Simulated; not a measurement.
Two free-standing sheets computed with an electronic-structure code: HgF₂ (2H monolayer, relaxed with r2SCAN, a = 3.373 Å); P (buckled honeycomb monolayer, relaxed with r2SCAN, a = 3.273 Å). These are one-electron levels of isolated sheets against the vacuum level; interface dipoles and quasiparticle corrections are left out. No spin polarisation and no zero-point or thermal terms; whether a cell exists isn't addressed.

| level | HgF₂ valence top (eV) | HgF₂ conduction bottom (eV) | P valence top (eV) | P conduction bottom (eV) |
| --- | --- | --- | --- | --- |
| PBE | -9.20 | -7.77 | -6.16 | -4.30 |
| r2SCAN | -9.69 | -7.87 | -6.39 | -4.25 |
| HSE06 | -10.72 | -7.61 | -6.71 | -4.04 |
| PBE0 | -11.13 | -7.26 | -7.08 | -3.70 |

Work out the band offsets of the pair with HSE06.
Valence offset: -6.71 − (-10.72) = 4.01 eV, with P on top. Conduction offset: |-7.61 − (-4.04)| = 3.57 eV, with HgF₂ lower.

Which type of alignment is that, and where do carriers collect?
Type III: the conduction bottom of HgF₂ lies 0.90 eV below the valence top of P, so charge would flow and shift the levels. All levels in the table give this type.

What is the lattice mismatch?
(3.273 − 3.373)/3.373 = -3.0 %, so a stack forms a moiré pattern or strains both layers.

Do the edges of P straddle the water redox levels at pH 0, −4.44 and −5.67 eV?
The conduction bottom, -4.04 eV, lies 0.40 eV above H⁺/H₂, and the valence top, -6.71 eV, 1.04 eV below O₂/H₂O: yes, before overpotentials and solvation.

Where an edge lies off the special points, it is a point of the mesh or the k point where a search put PBE's edge or least direct gap, reused for the other functionals, whose own edges may lie a little apart; PBE's own value is read along its path and can be a few hundredths of an eV high.

The meshes of the hybrids are coarse, so their gaps aren't converged to the digits shown.

Timing: 12 timed runs behind this (inputs of 2 to 3 atoms) took 1.8 to 91 s of wall time each (median 9.5 s), on 2 threads of AMD EPYC 7R13 (Zen 3), plus one NVIDIA H100 GPU for 8 of the runs. For example: PBE band structure (2 runs), 1.8 to 6.1 s each on 2 threads; PBE relaxation (2 runs), 4 to 91 s each on one NVIDIA H100 GPU, with 2 threads. The times give a sense of scale, and aren't a controlled comparison. The hosts were shared, and the program was a development build.
